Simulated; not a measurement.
**Structure search for Na₂Te₂H**

These are results of DFT PBE, scalar-relativistic, plane waves, PAW, not measurements. All cells share a 420 eV cutoff and Γ-centred k meshes spaced at most about 0.3 Å⁻¹ (about 0.25 or finer for metals, 2π included). No spin polarisation.

Energies over the elements count from the elements' standard structures at the same level (H₂ as a molecule), with no fitted energy shifts.

All energies are static (0 K, no zero-point motion). The comparison covers the computed candidates alone. The k mesh leaves some 4 meV/atom of noise in the energy of each metallic cell. These runs have no spin–orbit coupling, which can matter for Te. Kohn–Sham gaps at this level usually fall short of measured ones. The missing spin–orbit coupling can work the other way here. In Immm, I4mm, I4/mmm an odd number of electrons in the primitive cell allows no gap without spin; a larger cell or a magnetic state could open one. The reference form of Te is held partly by dispersion forces, which this level lacks. With hydrogen, zero-point motion can shift formation energies by some tens of meV/atom.

Invented guesses were relaxed alike, and ends that match in structure were merged. ΔE counts from the first row. Coordination counts Na or Te atoms around H (for each partner element, those within 1.25 times its shortest distance or 1.15 times the sum of covalent radii, where it is the nearest in units of that sum or under 1.3; a plus sign parts groups by distance over the sum of covalent radii; the shortest distance is added where it exceeds 1.18 times the sum of covalent radii).

| # | reached from | type and space group | atoms | Å³/atom | coordination | ΔE (meV/atom) | gap on mesh (eV) |
| --- | --- | --- | --- | --- | --- | --- | --- |
| 1 | a relaxed cell, shaken at random and relaxed again | P-1 (No. 2) | 10 | 27.1 | H 1 | 0 | 1.21 |
| 2 | Ca2GePt2 type (C2/c) | C2/c (No. 15) | 10 | 25.7 | H 2 | 50 | 0.00 |
| 3 | random cell | Immm (No. 71) | 5 | 28.8 | H 2 | 55 | 0.00 |
| 4 | random cell | C2/m (No. 12) | 10 | 35.0 | H 2+2 from 3.1 Å | 84 | 0.00 |
| 5 | random cell | I4mm (No. 107) | 5 | 25.2 | H 1 | 111 | 0.00 |
| 6 | Sc2BC2 type (I4/mmm) | I4/mmm (No. 139) | 5 | 30.3 | H 2 | 158 | 0.00 |

The lowest: Space group P-1 (No. 2), triclinic, a = 6.534 Å, b = 6.654 Å, c = 6.888 Å, α = 95.3°, β = 114.3°, γ = 92.2°. Na on its first site is surrounded by 1 H at 2.88 Å, 1 H at 3.24 Å and 5 Te at 3.24–3.42 Å; around Na on its second site lie 1 H at 2.69 Å, 6 Te at 3.22–3.45 Å and 1 H at 3.24 Å; Te on its first site is surrounded by 1 H at 1.70 Å and 6 Na at 3.22–3.42 Å; Te on its second site is surrounded by 1 H at 2.74 Å, 1 Te at 2.84 Å and 4 Na at 3.24–3.34 Å; H is surrounded by 1 Te at 1.70 Å, 1 Na at 2.69 Å, 1 Te at 2.74 Å, 1 Na at 2.88 Å and 2 Na at 3.24 Å. Its energy over the elements is −0.484 eV/atom. Whether it is stable depends on the other phases of the system, which aren't compared here. An observed structure of this formula, if there is one, may be missing.

```
CELL_PARAMETERS angstrom
6.53371 0.00000 0.00000
-0.25585 6.64877 0.00000
-2.83764 -0.75046 6.23147
ATOMIC_POSITIONS crystal
Na 0.61718 0.38172 0.75131
Na 0.87894 0.10127 0.24637
Na 0.38282 0.61828 0.24869
Na 0.12106 0.89873 0.75363
Te 0.37376 0.11493 0.25002
Te 0.08460 0.40619 0.69189
Te 0.62624 0.88507 0.74998
Te 0.91540 0.59381 0.30811
H 0.36363 0.22140 0.03121
H 0.63636 0.77860 0.96879
```

The second: Space group C2/c (No. 15), monoclinic, a = 11.930 Å, b = 6.535 Å, c = 6.602 Å, β = 94.3°. Na is surrounded by 1 H at 2.73 Å and 6 Te at 3.24–3.35 Å; Te has 1 H at 1.96 Å, 1 Te at 3.21 Å and 6 Na at 3.24–3.35 Å; H is surrounded by 2 Te at 1.96 Å and 2 Na at 2.73 Å. Counting Na or Te atoms around H, the first has H 1 and the second has H 2. The first holds Te–Te pairs (shortest 2.84 Å); in the second the shortest Te–Te distance is 3.21 Å, near bonding range too. Cells relaxed within their symmetry can be saddle points. Some structure types and database cells were kept out of the candidates from the start, so a known form may be missing.
